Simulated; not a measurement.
The calculation used an electronic-structure code, DFT PBE, scalar-relativistic, plane waves, PAW. Settings: cutoff 420 eV, Γ-centred meshes spaced at most about 0.3 Å⁻¹ (2π included), Gaussian smearing. No spin polarisation.

Each guess is relaxed in cell and atoms at zero pressure, on a coarse mesh first where it starts far from rest and then on a converged one. The steps can't lower the symmetry of the start, but it can rise. Energies are static (0 K, no zero-point motion).

Two unrelaxed guesses for LiBeF3:

Guess 1.

Space group Pm-3m (No. 221). a = 3.506 Å, b = 3.506 Å, c = 3.506 Å, α = 90.00°, β = 90.00°, γ = 90.00°
```tsv
atom	site	symmetry	x	y	z
Li	1b	m-3m	0.5000	0.5000	0.5000
Be	1a	m-3m	0.0000	0.0000	0.0000
F	3d	4/mm.m	0.5000	0.0000	0.0000
```

Guess 2.

Space group Pm-3m (No. 221). a = 3.847 Å, b = 3.847 Å, c = 3.847 Å, α = 90.00°, β = 90.00°, γ = 90.00°
```tsv
atom	site	symmetry	x	y	z
Li	1b	m-3m	0.5000	0.5000	0.5000
Be	1a	m-3m	0.0000	0.0000	0.0000
F	3c	4/mm.m	0.0000	0.5000	0.5000
```

Question: Where do they end, and which end is lower?

Answer: Guess 1 ends lower, by 1.08 eV/atom. Guess 1: Pm-3m at 8.6 Å³/atom → Pm-3m (cubic perovskite type) at 8.6 Å³/atom; Guess 2: Pm-3m at 11.4 Å³/atom → Pm-3m (cubic perovskite type) at 8.9 Å³/atom. Counting F atoms around Be and Li (those within 1.25 times the shortest such distance or 1.15 times the sum of covalent radii; the shortest distance is added where it is long for a bond), the end of guess 1 has Li 12 from 2.5 Å, Be 6 and the end of guess 2 has Li 6, Be 12 from 2.5 Å. End of guess 1. Conventional cell: a = 3.498 Å. Around Li lie 12 F at 2.47 Å; Be is surrounded by 6 F at 1.75 Å; around F lie 2 Be at 1.75 Å, 4 Li at 2.47 Å and 8 F at 2.47 Å. End of guess 2. Conventional cell: a = 3.541 Å. Around Li lie 6 F at 1.77 Å; Be has 12 F at 2.50 Å (long contacts); F is surrounded by 2 Li at 1.77 Å, 4 Be at 2.50 Å and 8 F at 2.50 Å.

Shaken at random and relaxed again, the end of guess 1 falls into a cell with space group Amm2 (No. 38), 295 meV/atom lower and the lowest form computed, so it is a saddle point or a shallow minimum. Shaken at random and relaxed again, the end of guess 2 falls into a cell with space group Cm (No. 8), 1.33 eV/atom lower, so it is a saddle point or a shallow minimum. Some types were kept out of the candidates beforehand, so the set may lack a known form.
